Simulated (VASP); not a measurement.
# KCl, orbital susceptibility: which settings are enough?

KCl, Fm-3m (no. 225), 2 atoms in the cell. PBE, GIPAW shieldings; PAW potentials K_sv, Cl (PBE set). VASP 6.6.1.

Wanted: orbital susceptibility within 0.5 1e-6 cm³ per mole of cells/atom.

POSCAR:
```
KCl
1.0
    0.0000000000      3.1464700000      3.1464700000
    3.1464700000      0.0000000000      3.1464700000
    3.1464700000      3.1464700000      0.0000000000
K Cl
1 1
Direct
    0.0000000000      0.0000000000      0.0000000000
    0.5000000000      0.5000000000      0.5000000000
```

The series start from ENCUT (eV): 400; k mesh: 9 × 9 × 9; EDIFF (eV): 1e-8; PREC: Accurate; Projectors: LREAL = F, NLSPLINE = T; LNMR_SYM_RED: yes; ALGO: Normal; ICHIBARE: 2. Each series keeps the choices made before it, and each single choice may use up half of a tolerance.

## ENCUT (eV)

| ENCUT (eV) | Orbital susceptibility (1e-6 cm³ per mole of cells/atom) | Time (s) |
|---|---|---|
| 300 | -20.91 | 128 |
| 350 | -20.95 | 130 |
| 400 | -20.95 | 179 |
| 450 | -20.95 | 131 |
| 550 | -20.96 | 223 |
| 650 (reference) | -20.95 | 348 |

Chosen: 300, the loosest value from which every tighter one stays within half of the tolerance.

## k mesh

| k mesh | Orbital susceptibility (1e-6 cm³ per mole of cells/atom) | Time (s) |
|---|---|---|
| 2 × 2 × 2 | -28.32 | 15 |
| 3 × 3 × 3 | -22.20 | 17 |
| 4 × 4 × 4 | -21.09 | 30 |
| 5 × 5 × 5 | -20.88 | 38 |
| 6 × 6 × 6 | -20.86 | 58 |
| 8 × 8 × 8 | -20.90 | 104 |
| 9 × 9 × 9 | -20.91 | 128 |
| 11 × 11 × 11 | -20.93 | 221 |
| 12 × 12 × 12 (reference) | -20.92 | 286 |

Chosen: 4 × 4 × 4.

## EDIFF (eV)

| EDIFF (eV) | Orbital susceptibility (1e-6 cm³ per mole of cells/atom) |
|---|---|
| 0.0001 | -23.40 |
| 1e-5 | -21.01 |
| 1e-6 | -20.30 |
| 1e-7 | -21.09 |
| 1e-8 | -21.09 |
| 1e-9 (reference) | -21.08 |

Chosen: 1e-7.

## PREC

| PREC | Orbital susceptibility (1e-6 cm³ per mole of cells/atom) | Time (s) |
|---|---|---|
| Accurate | -21.09 | 31 |
| Normal | -21.09 | 15 |

Chosen: Normal, the fastest of those that stay within half of the tolerance.

## Projectors

| Projectors | Orbital susceptibility (1e-6 cm³ per mole of cells/atom) | Time (s) |
|---|---|---|
| LREAL = F, NLSPLINE = T | -21.09 | 15 |
| LREAL = Auto | -21.37 | 19 |
| LREAL = F, NLSPLINE = F | -19.57 | 15 |

Chosen: LREAL = F, NLSPLINE = T; no other choice that stays within half of the tolerance saves 30 % of the time.

## LNMR_SYM_RED

| LNMR_SYM_RED | Orbital susceptibility (1e-6 cm³ per mole of cells/atom) | Time (s) |
|---|---|---|
| yes | -21.09 | 15 |
| no | -21.09 | 15 |

Chosen: yes.

## ALGO

| ALGO | Orbital susceptibility (1e-6 cm³ per mole of cells/atom) | Time (s) |
|---|---|---|
| Normal | -21.09 | 15 |
| Fast | -21.03 | 16 |
| All | -20.54 | 16 |

Chosen: Normal.

All of these runs have EDIFF = 1e-7, as chosen above, so part of the differences may be unfinished self-consistency or another electronic state.

## ICHIBARE

| ICHIBARE | Orbital susceptibility (1e-6 cm³ per mole of cells/atom) | Time (s) |
|---|---|---|
| 2 | -21.09 | 15 |
| 1 | -21.12 | 10 |

Chosen: 1.

## All choices together

| Input | Orbital susceptibility (1e-6 cm³ per mole of cells/atom) |
|---|---|
| defaults but for LCHIMAG and ICHIBARE, on a 8 × 8 × 8 mesh (naive) | -20.73 |
| chosen settings | -21.12 |
| reference settings throughout | -20.98 |

The tolerance is met.

## The input

INCAR:
```
SYSTEM = KCl
GGA = PE
PREC = Normal
ENCUT = 300
EDIFF = 1E-7
LREAL = .FALSE.
LASPH = .TRUE.
ALGO = Normal
NELM = 120
LWAVE = .FALSE.
LCHARG = .FALSE.
LCHIMAG = .TRUE.
LNMR_SYM_RED = .TRUE.
NLSPLINE = .TRUE.
ISMEAR = 0
SIGMA = 0.01
KPAR = 2
ICHIBARE = 1
```

KPOINTS:
```
Automatic mesh
0
Gamma
  4 4 4
  0 0 0
```

Commands:
```
cat potpaw_PBE.64/K_sv/POTCAR potpaw_PBE.64/Cl/POTCAR > POTCAR
mpirun -np 2 vasp_std > vasp.out
```

The naive input happens to agree within the tolerance here, in 25 s.

Limits: The pGv and vGv forms of the susceptibility differ by more than 5 %, and the shieldings take over part of that uncertainty through the G = 0 term.

The chosen input took VASP 6.6.1 10 s on 2 cores (Intel Xeon 6975P-C (Granite Rapids)), a shared host.
